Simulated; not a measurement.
Level of theory: DFT PBE, scalar-relativistic, plane waves, PAW. All cells share a 420 eV cutoff and Γ-centred k meshes spaced at most about 0.3 Å⁻¹ (about 0.25 or finer for metals, 2π included). Collinear spin in cells that started with moments and kept them past the coarse steps, no spin elsewhere.

Each of these unrelaxed guesses is relaxed in cell and atoms within its symmetry. A guess keeps its type if space group and coordination stay and the shape of the cell changes little (axis ratios within about 15 %, angles within 6°); the volume may change.

1. Mg2B3

```
Mg B
1.0
     3.65656    0.00000    0.00000
    -1.82828    3.16667    0.00000
     0.00000    0.00000    4.47972
Mg B
2 3
Direct
  0.33333 0.66667 0.16000
  0.66667 0.33333 0.84000
  0.00000 0.00000 0.00000
  0.33333 0.66667 0.63300
  0.66667 0.33333 0.36700
```

2. Ti3N2O (collinear spin from parallel moments)

```
Ti N O
1.0
     2.96620    0.00000    0.00000
    -1.48310    2.56881    0.00000
     0.00000    0.00000    9.50545
Ti N O
3 2 1
Direct
  0.66667 0.33333 0.00000
  0.66667 0.33333 0.33333
  0.66667 0.33333 0.66667
  0.00000 0.00000 0.16667
  0.00000 0.00000 0.83333
  0.00000 0.00000 0.50000
```

3. HfNbTe4 (collinear spin from parallel moments)

```
Hf Nb Te
1.0
     0.00000    4.48076    4.48076
     4.48076    0.00000    4.48076
     4.48076    4.48076    0.00000
Hf Nb Te
1 1 4
Direct
  0.00000 0.00000 0.00000
  0.25000 0.25000 0.25000
  0.12965 0.62345 0.62345
  0.62345 0.12965 0.62345
  0.62345 0.62345 0.62345
  0.62345 0.62345 0.12965
```

4. Tl3B2

```
Tl B
1.0
     4.61257    0.00000    0.00000
    -2.30629    3.99461    0.00000
     0.00000    0.00000    5.56726
Tl B
3 2
Direct
  0.00000 0.00000 0.00000
  0.33333 0.66667 0.64100
  0.66667 0.33333 0.35900
  0.33333 0.66667 0.13500
  0.66667 0.33333 0.86500
```

5. B2Te

```
B Te
1.0
     3.87333    0.00000    0.00000
    -1.93667    3.35441    0.00000
     0.00000    0.00000    9.28879
B Te
4 2
Direct
  0.50000 0.00000 0.50000
  0.00000 0.50000 0.50000
  0.50000 0.50000 0.50000
  0.00000 0.00000 0.00000
  0.00000 0.00000 0.34647
  0.00000 0.00000 0.65353
```

Problem. Which keep their type?

Solution. Guesses 2 and 3 keep their type.

| guess | kept | start group | end group | V start (Å³/atom) | V end | b/a and c/a, end over start | nearest neighbours start | nearest neighbours end |
| --- | --- | --- | --- | --- | --- | --- | --- | --- |
| 1 | no | P-3m1 | P-3m1 | 10.4 | 12.1 | 1.00, 2.07 | B 6/8, Mg 8 | B 3/6, Mg 4 |
| 2 | yes | P-6m2 | P-6m2 | 12.1 | 9.9 | 1.00, 0.89 | N 6, O 6, Ti 6 | N 6, O 6, Ti 6 |
| 3 | yes | F-43m | F-43m | 30.0 | 26.5 | 1.00, 1.00 | Hf 16, Nb 16, Te 6 | Hf 16, Nb 16, Te 6 |
| 4 | no | P-3m1 | P-3m1 | 20.5 | 22.7 | 1.00, 1.61 | B 11, Tl 6/8 | B 3, Tl 3/12 |
| 5 | no | P6/mmm | P6/mmm | 20.1 | 17.8 | 1.00, 1.25 | B 2/4, Te 6 | B 2/4, Te 1 |

Neighbours count within 15 % of an atom's shortest distance; end groups are read at 0.02 Å (0.05 Å in metals).

No dispersion correction is applied, so the spacing and binding between layers, chains or molecules are poorly described (B2Te P6/mmm). These runs have no spin–orbit coupling, which can matter for Hf, Te and Tl. A magnetic state wasn't ruled out in cells without spin, among them Mg2B3 P-3m1, Tl3B2 P-3m1. Another magnetic order may lie lower. Cells relaxed within their symmetry can be saddle points.

In counts of neighbours, a slash parts the counts of unlike sites.

Time and hardware: 5 of the runs behind this (PBE cell relaxation; inputs of 5 to 6 atoms) needed 52 s to 7.8 min of wall time each (median 3.2 min), on one thread of various Arm Neoverse and Intel Xeon processors. Launch command: `dft run input.yaml --threads 1 --pin off --max-ram 2560MiB --backend cpu --events-out ev --progress --plain --runs-dir out`. The hosts were shared with other jobs. The program was a development build.
